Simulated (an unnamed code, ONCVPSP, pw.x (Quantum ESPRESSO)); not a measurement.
From atom to crystal: ONCV potential for tantalum

ONCVPSP 4.0.1.1 (patched build) input, shortened (lines: element, Z, core and valence counts, functional; n l f; lmax; l rc ep ncon nbas qcut; lloc lpopt rc5 dvloc0; l nproj debl; icmod fcfact rcfact), PBE, scalar-relativistic:

```
  Ta 73.00   12    3        4      upf
    1    0    2.00
    2    0    2.00
    2    1    6.00
    3    0    2.00
    3    1    6.00
    3    2   10.00
    4    0    2.00
    4    1    6.00
    4    2   10.00
    4    3   14.00
    5    0    2.00
    5    1    6.00
    5    2    3.00
    6    0    1.75
    6    1    0.25
    2
    0    3.00    0.00    4    7    2.30
    1    2.95    0.00    3    6    2.40
    2    3.00    0.00    3    7    4.90
    4    5    2.90    0.00
    0    3    1.40
    1    3    2.70
    2    2    3.50
    1    0.15    0.00
```

Atomic tests: cutoffs needed: 8.5 Ha and 11 Ha (the cutoffs (Ha) at which the residual kinetic energy of the hardest occupied pseudo-wave falls to 1 and 0.1 mHa per electron) The cutoffs count occupied waves only; projector 3 of the p channel, the hardest unoccupied one, needs 27 Ha at the loose tolerance.; ghost test: no bound ghost flagged; GHOST(+) flagged for s at 104.1 eV, p at 169.3 eV; largest excitation error: -34 meV (all-electron minus pseudo) for 5d3 6s0 6p0, out of 4 test configurations.

Crystal test: bcc Ta in pw.x 7.5, no spin, 14³ k-points, Fermi–Dirac smearing 0.01 Ry, cutoffs 50/200 Ry. The reference is all-electron LAPW (unnamed code) with the same functional, mesh and smearing; V0 and B0 come from Birch–Murnaghan fits to the pressures at five volumes. Errors are pseudo minus all-electron; Δ is the rms difference of the E(V) curves that follow from these fits, minima aligned, over ±6 % about the mean V0. Mesh and smearing are coarse, so the numbers serve the comparison and aren't converged zero-temperature values; the lattice is a test structure that the element need not adopt.

```
V (Å³/atom)  P all-electron (GPa)  P pseudo (GPa)
     17.282                 12.43           11.66
     17.737                  6.48            5.96
     18.192                  1.22            0.90
     18.647                 -3.44           -3.60
     19.102                 -7.57           -7.60
```

All-electron: a0 = 3.321 Å (V0 = 18.31 Å³/atom), B0 = 193.2 GPa.

Pseudopotential: mean pressure error (GPa): -0.36; a0 (Å): 3.319; a0 error (%): -0.05; B0 error (%): -3.0; Δ (meV/atom): 1.4. The largest radius (3.00 bohr) exceeds half the bond length (2.71 bohr), so the spheres overlap, which is one possible source of error among others.

Q: At the middle volume, how do free energy and pressure move when the wave cutoff is lowered (ecutrho kept at four times it)?

A:

```
cutoff (Ry)  shift of F (meV/atom)  shift of P (GPa)
         22                   +4.4             -0.19
         30                   +0.5             -0.02
         40                   +0.0             -0.00
```

The run at the middle volume (104 k-points, 7 iterations) took about 12 s on one core of a shared host (Neoverse-N1, 64 threads, 124 GiB, load 59).
